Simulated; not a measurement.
# MgH12SO9: ³³S nuclear quadrupole resonance

Cell: a diffraction structure from the COD, ions relaxed with PBE at fixed cell.

```cif
data_MgH12SO9
_symmetry_space_group_name_H-M 'R3:H'
_symmetry_Int_Tables_number 146
_cell_length_a 8.8027
_cell_length_b 8.8027
_cell_length_c 9.0552
_cell_angle_alpha 90.000
_cell_angle_beta 90.000
_cell_angle_gamma 120.000
loop_
_atom_site_label
_atom_site_type_symbol
_atom_site_symmetry_multiplicity
_atom_site_Wyckoff_symbol
_atom_site_fract_x
_atom_site_fract_y
_atom_site_fract_z
Mg Mg 3 a 0.0000 0.0000 0.0026
H2 H 9 b 0.2668 0.3477 0.5450
H5 H 9 b 0.9763 0.8182 0.7501
H8 H 9 b 0.5550 0.5202 0.4958
H11 H 9 b 0.7642 0.6375 0.4998
S S 3 a 0.0000 0.0000 0.4967
O15 O 9 b 0.1801 0.1291 0.5694
O18 O 9 b 0.3356 0.4763 0.5237
O21 O 9 b 0.6646 0.5313 0.4558
```

One atom of each set is listed; the run and its k-mesh use a cell of 23 atoms with edges of 5.91, 5.91, 5.91 Å.

Level of theory: DFT, r2SCAN, plane waves and PAW, scalar-relativistic, 500 eV cutoff, Γ-centred 4×4×4 k-points, Fermi–Dirac smearing 0.02 eV.

³³S: I = 3/2, Q = -69.40 mb (year-2017 value). Static lattice, zero field.

Problem. Predict the zero-field ³³S lines of each site.

Solution. For I = 3/2 there is one line, ν = (|C_Q|/2)(1 + η²/3)^½.

| site | atoms | V_zz (10²¹ V/m²) | C_Q (MHz) | η | line frequencies (MHz) |
| --- | --- | --- | --- | --- | --- |
| S | 1 | -21.4 | 35.9 | 0.00 | 18.0 |

An axis of threefold or higher order runs through S, so V_zz lies along it and η is zero.

The largest force is 0.7 eV/Å, so the atoms aren't at the calculated equilibrium and relaxing them would move these values.

Hardware: 1 thread of Intel Xeon 6975P-C (Granite Rapids) (x86_64; 48 cores open to the job, memory cap 2.5 GiB, no GPU), a shared host with a load of 0.5 a core. Wall time 32 s, CPU time 32 s, peak memory 0.85 GiB.
